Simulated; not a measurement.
Relaxed free-standing sheet of LaBi:

```yaml
crystal:
  lattice:
    - [4.52964, 0.00000, 0.00000]
    - [0.00000, 4.52964, 0.00000]
    - [0.00000, 0.00000, 28.00000]
  periodic: [true, true, false]
  atoms:
    - { symbol: La, position: [0.00000, 0.00000, 0.50000] }
    - { symbol: Bi, position: [0.50000, 0.50000, 0.50000] }
```

Computed with an electronic-structure code, DFT PBE+D3(BJ), scalar-relativistic, plane waves, PAW. Plane waves to 420 eV, a k mesh through Γ of 10×10×1 on the computed 2-atom cell and Gaussian smearing (0.10 eV); no spin polarisation. The sheet is isolated along c (Coulomb cut-off).

```json
{
 "Band gap on the sampled k points": "none (metal or semimetal)",
 "Work function": "3.28 eV",
 "Bader charges (e)": "La1 1.46, Bi2 -1.46"
}
```

Path Γ–X–S–Y–Γ–S, 16 steps a segment, one row in 2; levels in eV from the Fermi level, bands counted among those of the PAW valence electrons:

```
k (1/Å)  point  band 12  band 13  band 14  band 15  band 16  band 17
  0.000      Γ    -0.06    -0.02    -0.02     0.59     1.27     1.30
  0.087           -0.38    -0.12     0.20     0.62     1.26     1.30
  0.173           -0.85    -0.39     0.39     0.69     1.25     1.30
  0.260           -1.30    -0.72     0.60     0.80     1.23     1.31
  0.347           -1.36    -1.05     0.81     0.93     1.21     1.30
  0.433           -1.41    -1.33     0.98     1.08     1.20     1.30
  0.520           -1.54    -1.46     1.11     1.20     1.21     1.31
  0.607           -1.67    -1.49     1.20     1.20     1.26     1.31
  0.694      X    -1.71    -1.50     1.20     1.23     1.28     1.31
  0.780           -1.68    -1.48     1.19     1.23     1.27     1.32
  0.867           -1.60    -1.40     1.17     1.24     1.26     1.31
  0.954           -1.48    -1.27     1.13     1.25     1.26     1.29
  1.040           -1.33    -1.10     1.03     1.24     1.26     1.26
  1.127           -1.19    -0.89     0.90     1.15     1.27     1.28
  1.214           -1.08    -0.65     0.79     0.99     1.28     1.29
  1.300           -1.00    -0.43     0.71     0.79     1.29     1.30
  1.387      S    -0.97    -0.32     0.69     0.69     1.28     1.31
  1.474           -1.00    -0.43     0.71     0.79     1.29     1.30
  1.560           -1.08    -0.65     0.79     0.99     1.28     1.29
  1.647           -1.19    -0.89     0.90     1.15     1.27     1.28
  1.734           -1.33    -1.10     1.03     1.24     1.26     1.26
  1.821           -1.48    -1.27     1.13     1.25     1.26     1.29
  1.907           -1.60    -1.40     1.17     1.24     1.26     1.31
  1.994           -1.68    -1.48     1.19     1.23     1.27     1.32
  2.081      Y    -1.71    -1.50     1.20     1.23     1.28     1.31
  2.167           -1.67    -1.49     1.20     1.20     1.26     1.31
  2.254           -1.54    -1.46     1.11     1.20     1.21     1.31
  2.341           -1.41    -1.33     0.98     1.08     1.20     1.30
  2.428           -1.36    -1.05     0.81     0.93     1.21     1.30
  2.514           -1.30    -0.72     0.60     0.80     1.23     1.31
  2.601           -0.85    -0.39     0.39     0.69     1.25     1.30
  2.688           -0.38    -0.12     0.20     0.62     1.26     1.30
  2.774      Γ    -0.06    -0.02    -0.02     0.59     1.27     1.30
  2.897           -0.44    -0.41     0.38     0.64     1.26     1.29
  3.019           -1.24    -0.71     0.75     0.76     1.23     1.29
  3.142           -1.28    -0.91     0.90     1.04     1.17     1.28
  3.265           -1.22    -1.01     1.07     1.07     1.22     1.27
  3.387           -1.06    -1.04     0.93     1.19     1.25     1.30
  3.510           -1.02    -0.81     0.80     1.15     1.25     1.29
  3.632           -0.99    -0.51     0.72     0.89     1.29     1.29
  3.755      S    -0.97    -0.32     0.69     0.69     1.28     1.31
```

Spin-orbit coupling is left out, which matters for the bands of heavy elements. Empty f levels come out too low without a Hubbard U and can form the conduction band's edge or flat bands above it. The sheet is a generated trial structure of the square type, which may not exist.

Cost: a run of the PBE+D3(BJ) single point behind this (2 atoms in its input) needed 8.6 s of wall time on 8 threads of Intel Xeon 6975P-C (Granite Rapids). Launch command: `dft run input.yaml --threads 8 --pin off --max-ram 14336MiB --backend cpu --events-out ev --progress --plain --runs-dir out`. The host was shared, so the time is rough. The program was a development build.
